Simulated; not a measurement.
## Notes on a calculation: Zn (hcp)

**The experiment.** The Crystallography Open Database holds a cell as deposited of hexagonal Zn (space group P6_3/mmc), temperature not stated (1963): a, c = 2.665, 4.947 Å, 15.21 Å³/atom.

Level of theory: DFT, PBE, scalar-relativistic, no spin polarisation; plane waves to 420 eV with PAW datasets, 18×18×8 k-mesh, Gaussian smearing of 0.05 eV. The datasets are the program's generated set soft_2.

The start, 1 % under the database's volume:

```yaml
crystal:
  lattice:
    - [2.66000, 0.00000, 0.00000]
    - [-1.33000, 2.30363, 0.00000]
    - [0.00000, 0.00000, 4.93696]
  atoms:
    - { symbol: Zn, position: [0.33333, 0.66667, 0.75000] }
    - { symbol: Zn, position: [0.66667, 0.33333, 0.25000] }
```

The steps in volume:

| run | level | k-mesh | kind | V (Å³/atom) | P (GPa) | E − E(final) (meV/atom) | gap on the mesh (eV) |
| --- | --- | --- | --- | --- | --- | --- | --- |
| 1 | PBE | 18×18×8 | cell and atoms relaxed | 15.34 | 0.0 | 0.0 | metal |

Cell and atoms are those of this level's equilibrium.

The final structure (symmetry read at 0.01 Å). It takes space group P6_3/mmc (No. 194, hexagonal). Conventional cell: a = 2.633 Å, b = 2.633 Å, c = 5.112 Å, α = 90.00°, β = 90.00°, γ = 120.00°. Around Zn (site symmetry -6m2) lie 12 Zn at 2.63 to 2.97 Å. (Shells end 15 % past the nearest neighbour.)

```json
{"atom": "Zn", "site": "2d", "symmetry": "-6m2", "x": "0.3333", "y": "0.6667", "z": "0.7500"}
```

- At the final geometry the gap, band path included, is zero (metallic).
- The runs in the table took roughly 0.7 core-minutes.

**Against experiment.** PBE gives 2.633, 5.112 Å and 15.34 Å³/atom, +0.8 % in volume (+0.3 % in length) from the database's cell. The axes miss by −1.2 %, +3.3 %, so errors cancel in the volume. PBE usually overestimates volumes by a few per cent.
